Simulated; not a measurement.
Theory: DFT PBE, scalar-relativistic, plane waves, PAW. Settings: cutoff 420 eV, Γ-centred meshes spaced at most about 0.3 Å⁻¹, and about 0.25 Å⁻¹ or finer for metals (2π included), Gaussian smearing. No spin polarisation.

These are static total energies at zero pressure.

Two relaxed structures of LiHg:

A.

```cif
data_structure
_symmetry_space_group_name_H-M 'P-6m2'
_symmetry_Int_Tables_number 187
_cell_length_a 3.3316
_cell_length_b 3.3316
_cell_length_c 4.2887
_cell_angle_alpha 90.000
_cell_angle_beta 90.000
_cell_angle_gamma 120.000
_cell_volume 41.22
loop_
_atom_site_label
_atom_site_type_symbol
_atom_site_symmetry_multiplicity
_atom_site_Wyckoff_symbol
_atom_site_fract_x
_atom_site_fract_y
_atom_site_fract_z
_atom_site_occupancy
Li1 Li 1 b 0.00000 0.00000 0.50000 1
Hg1 Hg 1 e 0.66667 0.33333 0.00000 1
```

B.

```cif
data_structure
_symmetry_space_group_name_H-M 'Pmmn:1'
_symmetry_Int_Tables_number 59
_cell_length_a 3.2851
_cell_length_b 4.0316
_cell_length_c 5.9626
_cell_angle_alpha 90.000
_cell_angle_beta 90.000
_cell_angle_gamma 90.000
_cell_volume 78.97
loop_
_atom_site_label
_atom_site_type_symbol
_atom_site_symmetry_multiplicity
_atom_site_Wyckoff_symbol
_atom_site_fract_x
_atom_site_fract_y
_atom_site_fract_z
_atom_site_occupancy
Li1 Li 2 a 0.00000 0.00000 0.35528 1
Hg1 Hg 2 a 0.00000 0.00000 0.83221 1
```

Problem. Which form is favoured at zero pressure, and by what margin per atom?

Solution. B is lower, by 34 meV/atom. A has space group P-6m2 (No. 187), 20.6 Å³/atom and no gap on its mesh; B has space group Pmmn (No. 59), 19.7 Å³/atom and no gap. Counting all near atoms (those within 1.25 times the shortest distance at each site; a plus sign parts nearer from farther groups), A has Li 6+6, Hg 6+6 and B has Li 12, Hg 12. The denser one is the lower, and pressure would at first widen the difference. Both come from invented guesses. The lowest form computed isn't among them: it has the caesium chloride type, space group Pm-3m (No. 221), 18.6 Å³/atom, is reached from a cell as deposited in COD and lies 87 meV/atom below the best shown.

These runs have no spin–orbit coupling, which can matter for Hg. Cells relaxed within their symmetry can be saddle points. Some structure types and database cells were kept out of the candidates from the start, so a known form may be missing.
